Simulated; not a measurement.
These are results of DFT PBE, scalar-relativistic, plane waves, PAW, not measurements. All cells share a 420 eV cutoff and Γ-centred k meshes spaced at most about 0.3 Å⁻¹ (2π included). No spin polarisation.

Temperature and zero-point effects are left out.

Two relaxed structures of Al2BAs3:

1.

```yaml
crystal:
  lattice:
    - [3.82192, 0.00000, 0.00000]
    - [-1.91096, 3.30988, 0.00000]
    - [0.00000, 0.00000, 19.26028]
  atoms:
    - { symbol: Al, position: [0.33333, 0.66667, 0.00587] }
    - { symbol: Al, position: [0.33333, 0.66667, 0.32886] }
    - { symbol: Al, position: [0.66667, 0.33333, 0.50587] }
    - { symbol: Al, position: [0.66667, 0.33333, 0.82886] }
    - { symbol: B, position: [0.33333, 0.66667, 0.67008] }
    - { symbol: B, position: [0.66667, 0.33333, 0.17008] }
    - { symbol: As, position: [0.33333, 0.66667, 0.13553] }
    - { symbol: As, position: [0.33333, 0.66667, 0.45645] }
    - { symbol: As, position: [0.33333, 0.66667, 0.77921] }
    - { symbol: As, position: [0.66667, 0.33333, 0.27921] }
    - { symbol: As, position: [0.66667, 0.33333, 0.63553] }
    - { symbol: As, position: [0.66667, 0.33333, 0.95645] }
```

2.

```yaml
crystal:
  lattice:
    - [-1.89933, 1.89933, 8.37190]
    - [1.89933, -1.89933, 8.37190]
    - [1.89933, 1.89933, -8.37190]
  atoms:
    - { symbol: Al, position: [0.34017, 0.34017, 0.00000] }
    - { symbol: Al, position: [0.65983, 0.65983, 0.00000] }
    - { symbol: B, position: [0.00000, 0.00000, 0.00000] }
    - { symbol: As, position: [0.43187, 0.93187, 0.50000] }
    - { symbol: As, position: [0.75000, 0.25000, 0.50000] }
    - { symbol: As, position: [0.06813, 0.56813, 0.50000] }
```

Question: Which would you expect to be lower, and how large is the difference?

Answer: Cell 2 is lower, by 30 meV/atom. Cell 1 has Al and B ordered on wurtzite sites, space group P6_3mc (No. 186), 20.3 Å³/atom and a gap of 0.19 eV on its mesh; cell 2 has Al and B ordered on zinc blende sites, space group I-4m2 (No. 119), 20.1 Å³/atom and a gap of 0.84 eV. Counting As atoms around Al and B (those within 1.25 times the shortest such distance or 1.15 times the sum of covalent radii; a plus sign parts nearer from farther groups), cell 1 has Al 4, B 1+3 and cell 2 has Al 4, B 4. In cell 1, Al on its first site is surrounded by 4 As at 2.40–2.50 Å; around B lie 1 As at 2.10 Å and 3 As at 2.30 Å; As on its first site has 3 B at 2.30 Å and 1 Al at 2.50 Å; 3 more sites not described. In cell 2, Al has 4 As at 2.43–2.44 Å; B is surrounded by 4 As at 2.22 Å; As on a site of symmetry 2mm has 2 B at 2.22 Å and 2 Al at 2.44 Å; 1 more site not described. Both come from invented guesses. Shaken at random and relaxed again, cell 2 came back.

Kohn–Sham gaps at this level usually fall short of measured ones. Cells without such a test can be saddle points.
